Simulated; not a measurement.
# NbW (Fm-3m): convergence with scf exx energy threshold

Aim: find how far scf exx energy threshold must go before the results for NbW settle, at HSE06. This setting moves, with any that are tied to it; all else stays.

Everything below comes from runs of the program. Logs are shortened: lines on timing, memory, paths and dates and some standing lists are left out, and cuts for length are marked.

### 1 The crystal as given

Symmetry: Fm-3m, No. 225, cubic system. Conventional cell: a = 5.347 Å, b = 5.347 Å, c = 5.347 Å, α = 90.00°, β = 90.00°, γ = 90.00°. Nb (site symmetry m-3m) is surrounded by 6 W at 2.67 Å. Around W (site symmetry m-3m) lie 6 Nb at 2.67 Å.

The cell was built by a generator and needn't be a form met in nature.

### 2 With scf exx energy threshold 0.01

input.yaml reads:

```yaml
crystal:
  lattice:
    - [0.0, 2.67328356, 2.67328356]
    - [2.67328356, 0.0, 2.67328356]
    - [2.67328356, 2.67328356, 0.0]
  atoms:
    - { symbol: Nb, position: [0.0, 0.0, 0.0] }
    - { symbol: W, position: [0.5, 0.5, 0.5] }
hamiltonian:
  xc: hse06
  pseudopotentials: { kind: paw }
kpoints:
  mp_grid: { grid: [5, 5, 5] }
scf:
  occupations: { method: fermi_dirac, width: 0.05 }
  exx: { energy_threshold: 0.01 }
output:
  forces: true
  stress: true
  eigenvalues: true
```

Potentials or basis: built-in PAW.

Command:

```bash
dft run input.yaml --threads 2 --pin off --max-ram 5632MiB --backend cpu --events-out ev --progress --plain --runs-dir out
```

Standard output:

```text
Warning: output.stress: scf.convergence.dr2_threshold = 1e-7 eV (the SCF's general default) is looser than the 2e-10 eV advised for a printed stress (1e-10 eV for each atom of the cell: 2). What an SCF threshold leaves in a stress goes as its square root, and in the free energy as the threshold itself, and one threshold admits the most on a small cell: of the crystals measured, under no hybrid functional and no lock of the moments, on runs that ended without the residual-converged pass, on stresses that held no estimate of that error, the worst erred by over 100 MPa in a component at 1e-7 eV an atom and by under 5 at 1e-10. Set scf.convergence.dr2_threshold to 2e-10 eV or tighter. The threshold is an SCF's pass mark: one that does not reach it within its budget of iterations ends unconverged, or closes short of it on a stop that the run arms, and scf.convergence.dr2_threshold's page says what that costs each kind of run
Warning: output.stress: scf.exx.energy_threshold = 1e-2 eV is looser than the 2e-8 eV advised for a stress under a hybrid functional (1e-8 eV for each atom of the cell: 2). Every SCF of the exchange loop can meet its threshold on dr2 while the loop round them stops early: no threshold on dr2 bounds what that leaves in the stress. Set scf.exx.energy_threshold to 2e-8 eV or tighter. The threshold is the loop's pass mark: a loop that does not reach it within its budget of cycles ends unconverged, and scf.exx.energy_threshold's page has the law
Warning: RAYON_NUM_THREADS=2 ignored (pool sized by the plan → 2); use --threads N
Engine: dft, x86_64-unknown-linux-gnu
Pseudopotentials: kind: paw
Pseudopotential: Nb, paw, valence charge 13, recommended cutoff 420 eV (normal), Nb.paw
Pseudopotential: W, paw, valence charge 14, recommended cutoff 420 eV (normal), W.paw
Functional definition: HSE06
  parameter a = 0.25
  parameter omega = 0.11/bohr
  exchange = pbe_x - a*pbe_x_sr(omega) + a*exact_x_sr(omega)
  correlation = pbe_c
Crystal: 2 atoms, lattice volume = 38.209 Å³
Basis set: ecut = 420 eV, 725 PW (Γ), exchange–correlation on 54×54×54 points (8 copies of the dense FFT grid, shifted against one another)
Bands: 18, of which v1, the nominal top of the filled ones, is band 14 counted from 1 (13 counted from 0)
Symmetry: 48 space group operations
Space group: Fm-3m (ITA 225), of the structure as read, at distance tolerance 3.4e-5 Å
k-points: 10 of 125
Non-local potential: Nb, projectors of the file, l = 0: 3, l = 1: 2, l = 2: 2, l = 3: 1
Non-local potential: W, projectors of the file, l = 0: 3, l = 1: 2, l = 2: 2, l = 3: 1
PAW form: soft (Blöchl's): semilocal exchange-correlation on the pseudo side does not see the compensation charge
PAW frozen core: Nb, regenerated for the run's functional, and the local potential with it (the file was generated under x = pbe(κ = 0.804, μ = 0.2195149727645171), c = pbe(β = 0.06672455060314922))
[... 52 lines left out ...]
Entropy (-TS):   -0.008088 eV (-4.044 meV/atom)
Fermi energy:    17.315989 eV
--- Per-component energies (eV) ---
  E_band       = -278.904458
  E_kinetic    = 840.326349
  E_local      = -1553.376000  (includes V_loc(G=0)·N_el)
  E_nonlocal   = 123.810332
  E_hartree    = 520.906139
  E_xc         = -351.140468
  E_vxc        = -356.370998  (∫ρ·V_xc dr)
  E_exx        = -76.097462  (= α·E_x^exact, valence–valence)
  E_paw        = -11650.748155  (= ΣΔE_a)
  E_vpaw       = -222.911545  (= ΣTr[D̂ρ^β])
  E_aug_tail   = -0.000047  (compensation charges beyond the density's cutoff)
  E_ewald      = -2787.699506
  E_core_change = -3.340410  (= ΣΔE_core)
  E_smearing   = -0.008088  (= −TS)
  E_closure    = 0.000003  (closes the sum)
  Σ components = -14937.367315   (vs F -14937.367315, Δ=0.00e0)
--- Forces (eV/Å), atoms counted from 1 ---
  atom   1  Nb     0.00000000    -0.00000000    -0.00000000
  atom   2  W      0.00000000    -0.00000000     0.00000000
  max |Σ_I F_I| component: 8.13e-29 eV/Å
--- Stress (GPa, compression-positive) ---
       -4.008241      -0.000000       0.000000
        0.000000      -4.008241      -0.000000
       -0.000000      -0.000000      -4.008241
  P = ⅓ Tr σ = -4.0082 GPa (-40.082 kbar)
--- Band table (eV; the first three rows and the last of 10) ---
  k-point 0: bands = ["-60.3183", "-41.1971", "-23.2074", "-23.2074", "-23.2074", "-15.8093", "-15.8093", "-15.8093", "9.2205", "12.9434", "12.9434", "13.6801", "13.6801", "13.6801", "23.2262", "23.2262", "23.2262", "25.1973"]
  k-point 1: bands = ["-60.3168", "-41.1959", "-23.2230", "-23.2067", "-23.2067", "-15.8910", "-15.8478", "-15.8478", "10.2416", "13.6550", "13.6550", "13.6735", "14.4041", "14.4041", "21.9482", "22.2641", "22.2641", "23.0330"]
  k-point 2: bands = ["-60.3144", "-41.1939", "-23.2496", "-23.2051", "-23.2051", "-16.0208", "-15.9101", "-15.9101", "12.5916", "13.8427", "15.5920", "15.5920", "16.2589", "16.2589", "19.4136", "19.4136", "19.9147", "20.0274"]
  k-point 9: bands = ["-60.3131", "-41.1881", "-23.2975", "-23.2908", "-23.2208", "-15.9513", "-15.8882", "-15.8460", "13.1899", "13.2577", "14.6307", "15.0125", "16.1836", "18.2896", "18.3881", "19.8976", "20.2451", "20.9803"]
```

It took 11 s on 2 threads of Intel Xeon Platinum 8488C (Sapphire Rapids), shared host; peak memory 0.92 GiB.

What came out:

```
Free energy            : -14937.3673 eV
Pressure               : -4.0 GPa
Band gap on the k mesh : none (metal or under the smearing width)
```

### 3 With scf exx energy threshold 0.001

Changes to input.yaml since step 2:

```diff
@@ -15,3 +15,3 @@
   occupations: { method: fermi_dirac, width: 0.05 }
-  exx: { energy_threshold: 0.01 }
+  exx: { energy_threshold: 0.001 }
 output:
```

Potentials or basis: built-in PAW.

Command:

```bash
dft run input.yaml --threads 2 --pin off --max-ram 5632MiB --backend cpu --events-out ev --progress --plain --runs-dir out
```

Run time: 11 s. Hardware: 2 threads of Intel Xeon Platinum 8488C (Sapphire Rapids), shared host; peak memory 0.92 GiB.

Results:

```
Free energy            : -14937.3673 eV
Pressure               : -4.0 GPa
Band gap on the k mesh : none (metal or under the smearing width)
```

### 4 With scf exx energy threshold 0.0001

Changes to input.yaml since step 3:

```diff
@@ -15,3 +15,3 @@
   occupations: { method: fermi_dirac, width: 0.05 }
-  exx: { energy_threshold: 0.001 }
+  exx: { energy_threshold: 0.0001 }
 output:
```

Command:

```bash
dft run input.yaml --threads 2 --pin off --max-ram 5632MiB --backend cpu --events-out ev --progress --plain --runs-dir out
```

Run time: 12 s. Hardware: 2 threads of Intel Xeon Platinum 8488C (Sapphire Rapids), shared host; peak memory 0.93 GiB.

Results:

| Item | Value |
| --- | --- |
| Free energy | -14937.3673 eV |
| Pressure | -4.0 GPa |
| Band gap on the k mesh | none (metal or under the smearing width) |

### 5 With scf exx energy threshold 1e-05

Changes to input.yaml since step 4:

```diff
@@ -15,3 +15,3 @@
   occupations: { method: fermi_dirac, width: 0.05 }
-  exx: { energy_threshold: 0.0001 }
+  exx: { energy_threshold: 1.0e-05 }
 output:
```

Command:

```bash
dft run input.yaml --threads 2 --pin off --max-ram 5632MiB --backend cpu --events-out ev --progress --plain --runs-dir out
```

Run time: 11 s. Hardware: 2 threads of Intel Xeon Platinum 8488C (Sapphire Rapids), shared host; peak memory 0.93 GiB.

It converged, with:

| Property | Result |
| --- | --- |
| Free energy | -14937.3673 eV |
| Pressure | -4.0 GPa |
| Band gap on the k mesh | none (metal or under the smearing width) |

### 6 With scf exx energy threshold 1e-06

Changes to input.yaml since step 5:

```diff
@@ -15,3 +15,3 @@
   occupations: { method: fermi_dirac, width: 0.05 }
-  exx: { energy_threshold: 1.0e-05 }
+  exx: { energy_threshold: 1.0e-06 }
 output:
```

Potentials or basis: built-in PAW.

Command:

```bash
dft run input.yaml --threads 2 --pin off --max-ram 5632MiB --backend cpu --events-out ev --progress --plain --runs-dir out
```

Wall time 12 s (2 threads of Intel Xeon Platinum 8488C (Sapphire Rapids), shared host); peak memory 0.93 GiB.

It converged, with:

```
Free energy            : -14937.3673 eV
Pressure               : -4.0 GPa
Band gap on the k mesh : none (metal or under the smearing width)
```

### 7 With scf exx energy threshold 1e-07

Changes to input.yaml since step 6:

```diff
@@ -15,3 +15,3 @@
   occupations: { method: fermi_dirac, width: 0.05 }
-  exx: { energy_threshold: 1.0e-06 }
+  exx: { energy_threshold: 1.0e-07 }
 output:
```

Command:

```bash
dft run input.yaml --threads 2 --pin off --max-ram 5632MiB --backend cpu --events-out ev --progress --plain --runs-dir out
```

Wall time 12 s (2 threads of Intel Xeon Platinum 8488C (Sapphire Rapids), shared host); peak memory 0.9 GiB.

Results (log left out):

```
Free energy            : -14937.3673 eV
Pressure               : -4.0 GPa
Band gap on the k mesh : none (metal or under the smearing width)
```

### 8 Summary

```
scf exx energy threshold  energy less the tightest run, at zero smearing (meV/atom)  SCF cycles  CPU time (s)  peak memory (GiB)
                    0.01                                                       0.00          19            21               0.92
                   0.001                                                       0.00          19            21               0.92
                  0.0001                                                       0.00          19            21               0.93
                   1e-05                                                       0.00          19            20               0.93
                   1e-06                                                       0.00          20            21               0.93
                   1e-07                                                       0.00          26            23                0.9
```

Against the tightest run, the energy stays within 1 meV/atom from 0.01 on. The tightest run that finished is the yardstick and may itself not be fully converged.

Caveats: all runs use coarse meshes; the PAW data sets come from PBE, with cores solved anew for the run's functional, which leaves a small shift of forces and pressure; the thresholds are loose for stress.
